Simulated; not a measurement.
Pressure against volume in AlGaN2

The cell was found from a proposed guess, not taken from experiment.

Theory: DFT PBE, scalar-relativistic, plane waves, PAW. Cutoff 420 eV, Γ-centred 4×4×6 mesh (16-atom cell), Gaussian smearing of 0.02 eV, no spin polarisation.

```cif
data_structure
_symmetry_space_group_name_H-M 'Pna2_1'
_symmetry_Int_Tables_number 33
_cell_length_a 5.4946
_cell_length_b 6.3399
_cell_length_c 5.1415
_cell_angle_alpha 90.000
_cell_angle_beta 90.000
_cell_angle_gamma 90.000
_cell_volume 179.11
loop_
_atom_site_label
_atom_site_type_symbol
_atom_site_symmetry_multiplicity
_atom_site_Wyckoff_symbol
_atom_site_fract_x
_atom_site_fract_y
_atom_site_fract_z
_atom_site_occupancy
Al1 Al 4 a 0.08214 0.12512 0.00072 1
Ga1 Ga 4 a 0.08491 0.62477 0.00107 1
N1 N 4 a 0.41130 0.13101 0.88628 1
N2 N 4 a 0.92219 0.88088 0.87193 1
```

The cell was set to several volumes, with shape and atoms relaxed at each where symmetry leaves them free. Pressure is positive in compression, and energies count from the lowest row.

| row | V (Å³/atom) | P (GPa) | ΔE (meV/atom) | gap on mesh (eV) |
| --- | --- | --- | --- | --- |
| 1 | 9.851 | 30.47 | 114.6 | 3.84 |
| 2 | 10.187 | ? | ? | ? |
| 3 | 10.523 | 12.89 | 25.7 | 3.33 |
| 4 | 10.858 | 5.95 | 6.1 | 3.09 |
| 5 | 11.194 | 0.01 | 0.0 | 2.86 |
| 6 | 11.530 | -5.08 | 5.5 | 2.65 |
| 7 | 11.866 | -9.43 | 20.8 | 2.44 |
| 8 | 12.314 | -14.26 | 54.1 | 2.17 |

Task: Find B = −V·ΔP/ΔV from rows 4 and 6 and from rows 1 and 3, and from the two its slope B′ and its value B0 at zero pressure.

Result: Rows 4 and 6 give −(10.858 + 11.530)/2 × (-5.08 − (5.95))/(11.530 − 10.858) = 183.7 GPa at a mean pressure of 0.44 GPa. Rows 1 and 3 give −(9.851 + 10.523)/2 × (12.89 − (30.47))/(10.523 − 9.851) = 266.5 GPa at a mean pressure of 21.68 GPa. So B′ = (266.5 − 183.7)/(21.68 − (0.44)) = 3.90 and B0 = 183.7 − 3.90 × (0.44) = 182.0 GPa. A third-order Birch–Murnaghan fit to all the energies gives B0 = 182.7 GPa and B′ = 4.1.

Task: Estimate the pressure and energy of row 2.

Result: From row 5, V0 = 11.194 × (1 + (0.01)/182.0) = 11.195 Å³/atom. Murnaghan's form P = (B0/B′)·[(V0/V)^B′ − 1] gives (182.0/3.90) × [(11.195/10.187)^3.90 − 1] = 20.76 GPa; the computed pressure is 20.99 GPa, so the estimate is off by -0.23 GPa. The work of compression from row 3, with the mean of the two pressures, gives ΔE = 25.7 + (20.76 + 12.89)/2 × (10.523 − 10.187)/160.2 × 1000 = 61.0 meV/atom (1 eV/Å³ = 160.2 GPa); the computed value is 60.9 meV/atom.

Task: Fit the gap against pressure through the other rows and estimate it at the computed pressure of row 2.

Result: Over the 7 rows the mean pressure is 2.9357 GPa and the mean gap is 2.911 eV. The sums of products of deviations are S_xx = 1388 and S_xy = 51.1, so the slope is 51.1/1388 = 0.03682 (r = 0.99, rms misfit 0.07 eV). At 20.99 GPa the line gives 2.911 + (0.03682) × (20.99 − 2.9357) = 3.58 eV. The computed value is 3.58 eV, so the line is off by 0.00 eV, no more than the largest miss among the fitted rows (0.11 eV).

Kohn–Sham gaps at this level usually fall short of measured ones. All volumes keep the k mesh of the relaxed cell. A later test with randomly moved atoms came back to the same energy, though modes that don't fit the test's cell weren't probed.

Wall-clock times with 16 atoms in the input, where recorded: PBE cell relaxation (2 runs), 59 s to 5.3 min each; PBE fixed-volume relaxation (7 runs), 2.3 to 4.5 min each. They ran on one thread of Intel Xeon at 2.5 GHz (Skylake/Cascade Lake). Launch command: `dft run input.yaml --threads 1 --pin off --max-ram 2560MiB --backend cpu --events-out ev --progress --plain --runs-dir out`. Each time covers all that its run computed. The hosts were shared, so the times are rough. The program was a development build.
